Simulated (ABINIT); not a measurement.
Wanted: the native input for an ABINIT 10.8.3 (patched build) run.

```
Task                                            : relaxation of cell and atoms
Functional                                      : PBE
Potentials or basis                             : JTH PAW PBE v2.0
Cutoff                                          : 463 eV
k mesh                                          : 8 × 8 × 4
Occupations                                     : fermi-dirac, width 0.05 eV
Spin                                            : no spin polarisation
Cell freedom (optcell)                          : 2
Cutoff smearing ecutsm (Ha)                     : 0.5
Optimiser (ionmov)                              : 2
Force stop (Ha/bohr)                            : 0.0002
Fine-grid cutoff                                : 925.187 eV
Exchange and correlation inside the PAW spheres : full angular mesh (pawxcdev 0, this build's default; the released program takes 1)
```

Crystal: InTe2.

```
CELL_PARAMETERS angstrom
4.02860 0.00000 0.00000
-2.01430 3.48887 0.00000
0.00000 0.00000 6.39229
ATOMIC_POSITIONS crystal
In 0.00000 0.00000 0.00000
Te 0.66667 0.33333 0.74865
Te 0.33333 0.66667 0.25135
```

The cell was built by a generator and needn't be a form met in nature.

One way to write it, as run:

run.abi

```
# Pseudopotentials
pp_dirpath "./"
pseudos "In.GGA_PBE-JTH.xml, Te.GGA_PBE-JTH.xml"

# Structure
acell 3*1.0 Angstrom
rprim
     4.0285996700     0.0000000000     0.0000000000
    -2.0142998300     3.4888696600     0.0000000000
     0.0000000000     0.0000000000     6.3922858500
ntypat 2
znucl 49 52
natom 3
typat 1 2 2
xred
     0.0000000000     0.0000000000     0.0000000000
     0.6666666700     0.3333333300     0.7486481100
     0.3333333300     0.6666666700     0.2513518900
chkprim 0
chksymtnons 0
tolsym 1.0e-6

# Plane-wave basis
ecut 17.0
pawecutdg 34.0

# k points
kptopt 1
ngkpt 8 8 4
nshiftk 1
shiftk 0.0 0.0 0.0

# Exchange and correlation
ixc 11

# Bands and occupations
nband 17
occopt 3
tsmear 0.00183747

# SCF cycle
nstep 100
tolvrs 1.0e-9

# Output
iomode 3
prtwf 0
prtden 0
prteig 0
prtebands 0
enunit 1

# Relaxation
ionmov 2
ntime 60
tolmxf 0.0002
optcell 2
dilatmx 1.15
ecutsm 0.5
chkdilatmx 0
```

Potentials or basis: JTH PAW PBE v2.0.

Run with:

```console
$ abinit run.abi > log 2>&1
```

It gave:

```
Band gap on the k mesh                                : none (metal or under the smearing width)
Valence electrons inside the program's atomic spheres : In 11.07; Te 3.08
```

Wall time 18 min on 1 thread of Arm Neoverse V1, with other jobs on the host, peak memory 0.19 GiB.
